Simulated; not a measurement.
Input

```yaml
crystal:
  lattice:
    - [-3.7311193184, 3.7329046435, 2.009474161]
    - [3.7329046435, -3.7311193184, 2.009474161]
    - [3.7340147394, 3.7340147394, -2.0062043349]
  atoms:
    - { symbol: Sr, position: [6.18688e-05, 0.9999381312, 1.0] }
    - { symbol: Sr, position: [0.7499381312, 0.2500618688, 0.5] }
hamiltonian:
  xc: pbe
  pseudopotentials:
    kind: paw_fr
    paw:
      Sr: "pseudopotentials/Sr.paw"
basis:
  ecutwfc: 420
  fft_grid_basis: typed
kpoints:
  mp_grid: { grid: [9, 9, 6], shift: [0, 0, 0] }
magnetization:
  noncollinear: true
  spin_orbit: true
scf:
  occupations: { method: fermi_dirac, width: 0.1 }
```

Output

```
Engine: dft, x86_64-unknown-linux-gnu
Pseudopotentials: kind: paw_fr
Pseudopotential: Sr, paw_fr, valence charge 10, recommended cutoff 420 eV (normal) 
Functional definition: PBE
  parameter kappa = 0.804
  parameter beta = 0.06672455060314922
  exchange = pbe_x(kappa = kappa, mu = beta*pi^2/3)
  correlation = pbe_c(beta = beta)
non-collinear run that drives no moment, with spin-orbit: no starting moment large enough to seed its density (crystal.atoms[].spin), no starting occupations that ask for one, no magnetisation constraint and no magnetic field, so the semilocal B_xc is pinned to zero
Crystal: 2 atoms, lattice volume = 112.038 Å³
Basis set: ecut = 420 eV, 2183 PW (Γ)
Bands: 28, of which v1, the nominal top of the filled ones, is band 20 counted from 1 (19 counted from 0)
Symmetry: 4 space group operations + 4 with time reversal
Magnetic group: BNS 15.86 (UNI 93), of the structure as read, at distance tolerance 4.8e-5 Å
k-points: 140 of 486
Projection manifold: j_resolved (fully-relativistic pseudo-atomic orbitals)
Non-local potential: Sr, projectors of the file, l = 0: 3, l = 1: 4, l = 2: 4
PAW form: soft (Blöchl's): semilocal exchange-correlation on the pseudo side does not see the compensation charge
PAW one-centre angular grid: Sr, 110 points (default); XC on 64 Gauss nodes
Initial density: superposition of atomic densities (chi_scale 0.1, normalization cell)
Initial wavefunctions: pseudopotential atomic-orbital guess
Functional: x = pbe(κ = 0.804, μ = 0.2195149727645171), c = pbe(β = 0.06672455060314922)
SCF iter   1: F=—  HF=-7089.188481 eV  |F-HF|=—  |Δ(HF+E_count)|=         —  Δρ=6.50e-3  dr2=7.52e-2  dr2_m=0.00e0 (ungated)  ethr=3.10e-3  |M|=0.00e0 ∫|m|=0.00e0 μB  |m|>n=0.0e0 m-floor=0.0e0 τ_xc=0.0e0  β_m=0.30  ⟨swp⟩=11.2  Hψ=12587  notcnv=0
spin=Noncollinear: Kerker preconditioning applied to the charge; magnetization (m_x, m_y, m_z) channels mix plain (no charge-response kernel on spin).
SCF iter   2: F=—  HF=-7089.196010 eV  |F-HF|=—  |Δ(HF+E_count)|=   7.53e-3  Δρ=5.30e-3  dr2=5.31e-2  dr2_m=0.00e0 (ungated)  ethr=3.76e-4  |M|=0.00e0 ∫|m|=0.00e0 μB  |m|>n=0.0e0 m-floor=0.0e0 τ_xc=0.0e0  β_m=0.46  ⟨swp⟩=1.3  Hψ=2571  notcnv=0
SCF iter   3: F=—  HF=-7089.203747 eV  |F-HF|=—  |Δ(HF+E_count)|=   7.74e-3  Δρ=1.72e-3  dr2=8.28e-3  dr2_m=0.00e0 (ungated)  ethr=2.66e-4  |M|=0.00e0 ∫|m|=0.00e0 μB  |m|>n=0.0e0 m-floor=0.0e0 τ_xc=0.0e0  β_m=0.82  ⟨swp⟩=1.1  Hψ=1971  notcnv=0
SCF iter   4: F=—  HF=-7089.203605 eV  |F-HF|=—  |Δ(HF+E_count)|=   1.42e-4  Δρ=2.15e-4  dr2=2.93e-5  dr2_m=0.00e0 (ungated)  ethr=4.14e-5  |M|=0.00e0 ∫|m|=0.00e0 μB  |m|>n=0.0e0 m-floor=0.0e0 τ_xc=0.0e0  β_m=0.86  ⟨swp⟩=2.2  Hψ=2582  notcnv=0
SCF iter   5: F=—  HF=-7089.203706 eV  |F-HF|=—  |Δ(HF+E_count)|=   1.01e-4  Δρ=5.95e-5  dr2=2.49e-6  dr2_m=0.00e0 (ungated)  ethr=1.46e-7  |M|=0.00e0 ∫|m|=0.00e0 μB  |m|>n=0.0e0 m-floor=0.0e0 τ_xc=0.0e0  β_m=0.93  ⟨swp⟩=3.0  Hψ=3730  notcnv=0
SCF iter   6: F=—  HF=-7089.203708 eV  |F-HF|=—  |Δ(HF+E_count)|=   1.94e-6  Δρ=1.02e-5  dr2=1.14e-7  dr2_m=0.00e0 (ungated)  ethr=1.24e-8  |M|=0.00e0 ∫|m|=0.00e0 μB  |m|>n=0.0e0 m-floor=0.0e0 τ_xc=0.0e0  β_m=0.96  ⟨swp⟩=3.0  Hψ=3803  notcnv=0
SCF iter   7: F=-7089.203708 eV  HF=-7089.203708 eV  |F-HF|=1.95e-9  |Δ(HF+E_count)|=   3.60e-8  Δρ=2.25e-6  dr2=1.03e-8  dr2_m=0.00e0 (ungated)  ethr=5.00e-10  |M|=0.00e0 ∫|m|=0.00e0 μB  |m|>n=0.0e0 m-floor=0.0e0 τ_xc=0.0e0  ⟨swp⟩=2.0  Hψ=3933  notcnv=0
SCF 1 converged in 7 iterations: F = -7089.203708 eV  dr2 = 1.03e-8
SCF converged after 7 iterations
Magnetization: |M| = 0.0000 μB,  M = (+0.0000, +0.0000, +0.0000) μB
Absolute magnetization: 0.0000 μB (∫|m|)
  site 0: m = (+0.0000, +0.0000, +0.0000) μB, |m| = 0.0000 μB  (R = 1.59 Å)
  site 1: m = (+0.0000, +0.0000, +0.0000) μB, |m| = 0.0000 μB  (R = 1.59 Å)
Free energy (F): -7089.203708 eV
Harris-Foulkes:  -7089.203708 eV  (|F-HF|=1.95e-9)
Internal energy: -7089.095124 eV  (E = F + TS)
E sigma→0 (E₀):  -7089.149416 eV
Entropy (-TS):   -0.108585 eV (-54.292 meV/atom)
Fermi energy:    4.817692 eV
--- Per-component energies (eV) ---
  E_band       = -278.563701
  E_kinetic    = 483.190329
  E_local      = -1570.935675  (includes V_loc(G=0)·N_el)
  E_nonlocal   = 405.431776
  E_hartree    = 401.839647
  E_xc         = -342.356583
  E_vxc        = -318.441196  (∫ρ·V_xc dr)
  E_paw        = -5390.634841  (= ΣΔE_a)
  E_vpaw       = -81.488712  (= ΣTr[D̂ρ^β])
  E_aug_tail   = -0.000002  (compensation charges beyond the density's cutoff)
  E_ewald      = -1075.629775
  E_smearing   = -0.108585  (= −TS)
  E_closure    = -0.000000  (closes the sum)
  Σ components = -7089.203708   (vs F -7089.203708, Δ=0.00e0)
```

The run behind this (2 atoms in its input) took 54 s (wall time) on one thread (processor not recorded). The program was a development build.
